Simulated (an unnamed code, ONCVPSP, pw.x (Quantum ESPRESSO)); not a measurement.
**pw.x on bcc Ra: one setting changed**

Potential: optimised norm-conserving Vanderbilt (ONCV), ONCVPSP 4.0.1.1 (patched build), PBE; core [Xe] 4f14 5d10, reference 6s2 6p6 7s2; waves: 6s+7s: rc 2.45 bohr, ncon 4, nbas 8, qcut 5.6 1/bohr, 3 projectors, debl 3.2 Ha; 6p: rc 3.20 bohr, ncon 4, nbas 8, qcut 4.2 1/bohr, 2 projectors, debl 4 Ha; d scattering state at 0.08 Ha: rc 2.60 bohr, ncon 3, nbas 6, qcut 3.1 1/bohr, 2 projectors, debl 1.7 Ha; local part: polynomial inside 2.35 bohr (lpopt 5, dvloc0 6 Ha); core correction: Teter function fitted to the true core (icmod 2), fcfact 0.35. In the d channel the program set the typed energies aside and used 0.050, 1.750 Ha.

The reference run (k-mesh 9³, cutoffs 50/200 Ry, Fermi–Dirac 0.01 Ry, mixing_beta 0.4, conv_thr 1e-9, no spin) gives 0.42 GPa at 68.232 Å³/atom, where all-electron LAPW gives 0.34 GPa. This run, with its own iteration cap, changes degauss to 0.005.

```
&control
  calculation='scf', prefix='x', pseudo_dir='./', outdir='./tmp', tstress=.true., disk_io='none'
/
&system
  ibrav=0, nat=1, ntyp=1, ecutwfc=50, ecutrho=200, nbnd=12,
  occupations='smearing', smearing='fd', degauss=0.005
/
&electrons
  conv_thr=1e-09, mixing_beta=0.4, electron_maxstep=60
/
ATOMIC_SPECIES
Ra 1.0 Ra.UPF
CELL_PARAMETERS angstrom
  -2.57420247 2.57420247 2.57420247
  2.57420247 -2.57420247 2.57420247
  2.57420247 2.57420247 -2.57420247
ATOMIC_POSITIONS crystal
Ra 0.0000 0.0000 0.0000
K_POINTS automatic
9 9 9 0 0 0
```

```bash
pw.x < Ra.scf.in > Ra.scf.out
```

**Question.** How does the run end?

**Answer.** It converges in 7 iterations; the free energy moves by +25.4 meV/atom and the pressure by -0.01 GPa. In a metal, with Fermi–Dirac smearing, F lies below its zero-width value by a term in the square of the width.

```
Message from routine setup:
     using ibrav=0 with symmetry is DISCOURAGED, use correct ibrav instead
     lattice parameter (alat)  =       8.4256  a.u.
     unit-cell volume          =     460.4524 (a.u.)^3
     number of electrons       =        10.00
     number of Kohn-Sham states=           12
     kinetic-energy cutoff     =      50.0000  Ry
     charge density cutoff     =     200.0000  Ry
     scf convergence threshold =      1.0E-09
     Exchange-correlation= PBE
     number of k points=    35  Fermi-Dirac smearing, width (Ry)=  0.0050
     iteration #  1     ecut=    50.00 Ry     beta= 0.40
     total energy              =     -61.26384157 Ry
     estimated scf accuracy    <       0.00137644 Ry
     iteration #  2     ecut=    50.00 Ry     beta= 0.40
     total energy              =     -61.26396093 Ry
     estimated scf accuracy    <       0.00030060 Ry
     iteration #  3     ecut=    50.00 Ry     beta= 0.40
     total energy              =     -61.26402424 Ry
     estimated scf accuracy    <       0.00003009 Ry
     iteration #  4     ecut=    50.00 Ry     beta= 0.40
     total energy              =     -61.26402743 Ry
     estimated scf accuracy    <       0.00000053 Ry
     iteration #  5     ecut=    50.00 Ry     beta= 0.40
     total energy              =     -61.26402753 Ry
     estimated scf accuracy    <       0.00000001 Ry
     iteration #  6     ecut=    50.00 Ry     beta= 0.40
     total energy              =     -61.26402753 Ry
     estimated scf accuracy    <       0.00000002 Ry
     iteration #  7     ecut=    50.00 Ry     beta= 0.40
     the Fermi energy is     6.1163 ev
!    total energy              =     -61.26402753 Ry
     estimated scf accuracy    <          3.9E-11 Ry
     smearing contrib. (-TS)   =      -0.00126759 Ry
     The total energy is F=E-TS. E is the sum of the following terms:
     one-electron contribution =     -10.56707503 Ry
     hartree contribution      =       7.58868283 Ry
     xc contribution           =     -20.87861914 Ry
     ewald contribution        =     -37.40574861 Ry
     convergence has been achieved in   7 iterations
          total   stress  (Ry/bohr**3)                   (kbar)     P=        4.15
     Message from routine punch:
     Nothing written, as per user request (disk_io='none')
```

The run took about 15 s on one core of a shared host (Neoverse-V1, 64 threads, 503 GiB, load 40).

Quantum ESPRESSO was version 7.5.
